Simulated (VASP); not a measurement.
Write the native input for VASP 6.6.1 that does the following.

```yaml
Task: single point
Functional: HSE06
Dispersion: TS
Potentials_or_basis: VASP PAW PBE potentials, release 64 (Br, Cs_sv)
Cutoff: 520 eV
k_mesh: 1 × 1 × 1
Occupations: gaussian, width 0.01 eV
Spin: no spin polarisation
Grid_for_exact_exchange_PRECFOCK: Fast
Screening_parameter: 0.2 1/A
Further_INCAR_settings: ALGO = Normal; EDIFF = 1e-07
```

The system is BrCs, in a box.

```
Br Cs
1.0
     9.00000    0.00000    0.00000
     0.00000    9.00000    0.00000
     0.00000    0.00000   13.00000
Br Cs
1 1
Direct
  0.50144 0.50233 0.38445
  0.50144 0.50233 0.62078
```

The input as run:

POSCAR

```
CsBr
1.0
    9.0000000000      0.0000000000      0.0000000000
    0.0000000000      9.0000000000      0.0000000000
    0.0000000000      0.0000000000     13.0000000000
Br Cs
1 1
Direct
    0.5014444400      0.5023333300      0.3844518800
    0.5014444400      0.5023333300      0.6207788800
```

INCAR.step1

```
SYSTEM = CsBr
ALGO     = Normal         ! electronic algorithm
EDIFF    = 1E-5           ! SCF threshold, eV
ENCUT    = 520            ! plane-wave cutoff, eV
GGA      = PE             ! functional
ISIF     = 2              ! what is computed and relaxed
ISMEAR   = 0              ! smearing method
LASPH    = .TRUE.         ! aspherical terms in the spheres
LCHARG   = .FALSE.        ! write CHGCAR
LREAL    = .FALSE.        ! projectors in reciprocal space
LWAVE    = .TRUE.         ! write WAVECAR
NELM     = 80             ! most SCF steps
PREC     = Accurate       ! precision mode
SIGMA    = 0.01           ! smearing width, eV
```

INCAR.step2

```
SYSTEM = CsBr
ALGO     = Normal         ! electronic algorithm
EDIFF    = 1E-7           ! SCF threshold, eV
ENCUT    = 520            ! plane-wave cutoff, eV
GGA      = PE             ! functional
HFSCREEN = 0.2            ! screening, 1/A
ISIF     = 2              ! what is computed and relaxed
ISMEAR   = 0              ! smearing method
ISTART   = 1            
IVDW     = 2              ! dispersion correction
LASPH    = .TRUE.         ! aspherical terms in the spheres
LCHARG   = .FALSE.        ! write CHGCAR
LHFCALC  = .TRUE.         ! exact exchange
LREAL    = .FALSE.        ! projectors in reciprocal space
LWAVE    = .FALSE.        ! write WAVECAR
NELM     = 80             ! most SCF steps
PREC     = Accurate       ! precision mode
PRECFOCK = Fast         
SIGMA    = 0.01           ! smearing width, eV
```

KPOINTS

```
k-points
0
G
  1 1 1
  0 0 0
```

Potentials or basis: VASP PAW PBE potentials, release 64 (Br, Cs_sv).

Launch:

```console
$ cat potpaw_PBE.64/Br/POTCAR potpaw_PBE.64/Cs_sv/POTCAR > POTCAR
$ cp INCAR.step1 INCAR
$ mpirun -np 1 vasp_gam > vasp.out
$ cp INCAR.step2 INCAR
$ mpirun -np 1 vasp_gam > vasp.out
```

Results of the run:

```
Largest force                   : 0.040 eV/Å
Gap between the frontier levels : 3.77 eV
Hirshfeld charges               : Br -0.61; Cs +0.61 e
Dispersion energy per atom      : -0.009 eV
```

Caveat: the PAW data sets were made with another functional, which shifts forces and pressure a little; spin-orbit coupling is left out, which moves the levels of the heavy elements.

It took 7.5 min on 1 thread of Intel(R) Xeon(R) Platinum 8559C (Emerald Rapids), with other jobs on the host, peak memory 0.98 GiB.
